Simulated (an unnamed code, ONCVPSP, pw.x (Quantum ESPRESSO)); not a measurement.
**pw.x on fcc H: one setting changed**

Potential: optimised norm-conserving Vanderbilt (ONCV), ONCVPSP 4.0.1, PBE; core none, reference 1s0.5; waves: 1s: rc 1.20 bohr, ncon 3, nbas 7, qcut 5.5 1/bohr, 1 projector; p scattering state at 0.08 Ha: rc 1.25 bohr, ncon 5, nbas 8, qcut 7.7 1/bohr, 1 projector; local part: polynomial inside 0.80 bohr (lpopt 4, dvloc0 -1 Ha); core correction: none.

The reference run (k-mesh 18³, cutoffs 75/300 Ry, Fermi–Dirac 0.01 Ry, mixing_beta 0.4, conv_thr 1e-9, no spin) gives -0.77 GPa at 2.975 Å³/atom, where all-electron LAPW gives -0.20 GPa. This run, with its own iteration cap, changes smearing to fermi, a wrong or extreme entry chosen on purpose.

```
&control
  calculation='scf', prefix='x', pseudo_dir='./', outdir='./tmp', tstress=.true., disk_io='none'
/
&system
  ibrav=0, nat=1, ntyp=1, ecutwfc=75, ecutrho=300, nbnd=7,
  occupations='smearing', smearing='fermi', degauss=0.01
/
&electrons
  conv_thr=1e-09, mixing_beta=0.4, electron_maxstep=70
/
ATOMIC_SPECIES
H 1.0 H.UPF
CELL_PARAMETERS angstrom
  0.00000000 1.14152561 1.14152561
  1.14152561 0.00000000 1.14152561
  1.14152561 1.14152561 0.00000000
ATOMIC_POSITIONS crystal
H 0.0000 0.0000 0.0000
K_POINTS automatic
18 18 18 0 0 0
```

```bash
pw.x < H.scf.in > H.scf.out
```

**Question.** How does the run end?

**Answer.** It stops with "set_occupations: smearing fermi unknown".

```
Error in routine  set_occupations (1):
      smearing fermi unknown
```

The run took about 0.5 s on one core of a shared server CPU.

Quantum ESPRESSO was version 7.5.
